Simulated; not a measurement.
The calculation used DFT PBE, scalar-relativistic, plane waves, PAW. All cells share a 420 eV cutoff and Γ-centred k meshes spaced at most about 0.3 Å⁻¹ (about 0.25 or finer for metals, 2π included). Spin is collinear in cells that carry moments; the others ran without spin or lost their moments.

Temperature and zero-point effects are left out.

Compare these two cells of MoBr5, each relaxed at this level.

A. (no moments)

```
Mo Br
1.0
     3.46916   -9.58800    0.00000
     3.46916    9.58800    0.00000
    -0.10117    0.00000    6.34468
Mo Br
2 10
Direct
  0.10821 0.89179 0.50000
  0.89179 0.10821 0.50000
  0.03256 0.65584 0.25777
  0.34416 0.96744 0.74223
  0.38653 0.18996 0.28182
  0.81005 0.61347 0.71818
  0.14047 0.14047 0.71864
  0.96744 0.34416 0.74223
  0.65584 0.03256 0.25777
  0.61347 0.81005 0.71818
  0.18996 0.38653 0.28182
  0.85952 0.85952 0.28136
```

B. (parallel moments up to 0.7 μB)

```
Mo Br
1.0
     3.47345   -9.64075    0.00000
     3.47345    9.64075    0.00000
    -0.05423    0.00000    6.38023
Mo Br
2 10
Cartesian
  3.4463 7.5834 3.1901
  3.4463 -7.5834 3.1901
  2.3997 6.0155 1.6665
  4.4929 6.0155 4.7137
  1.9917 -1.8469 1.8090
  4.9010 -1.8469 4.5713
  0.9450 0.0000 4.6094
  4.4929 -6.0155 4.7137
  2.3997 -6.0155 1.6665
  4.9010 1.8469 4.5713
  1.9917 1.8469 1.8090
  5.9477 0.0000 1.7708
```

Question: Which magnetic state is lower, and by how much?

Answer: B is lower, by 20 meV/atom. The two are one arrangement of atoms in two magnetic states, so this is the energy between those states, with the strain that each brings. A has space group C2/m (No. 12), 35.2 Å³/atom and no gap on its mesh; B has space group C2/m (No. 12), 35.6 Å³/atom and no gap. In A, around Mo lie 4 Br at 2.42–2.46 Å and 2 Br at 2.67 Å; around Br on a site of symmetry 1 lies 1 Mo at 2.42 Å; around Br on a second site of symmetry 1 lies 1 Mo at 2.46 Å; 1 more site not described. In B, Mo has 4 Br at 2.42–2.46 Å and 2 Br at 2.68 Å; Br on a site of symmetry 1 is surrounded by 1 Mo at 2.42 Å; around Br on a second site of symmetry 1 lies 1 Mo at 2.46 Å; 1 more site not described. Both come from invented guesses.

The k mesh leaves some 4 meV/atom of noise in the energy of each metallic cell. Weakly bound directions are ill-defined at this level, which has no dispersion term (C2/m at 35.2 Å³/atom, C2/m at 35.6 Å³/atom), and this can change margins and order among such cells. Another magnetic order may lie lower. Cells relaxed within their symmetry can be saddle points.
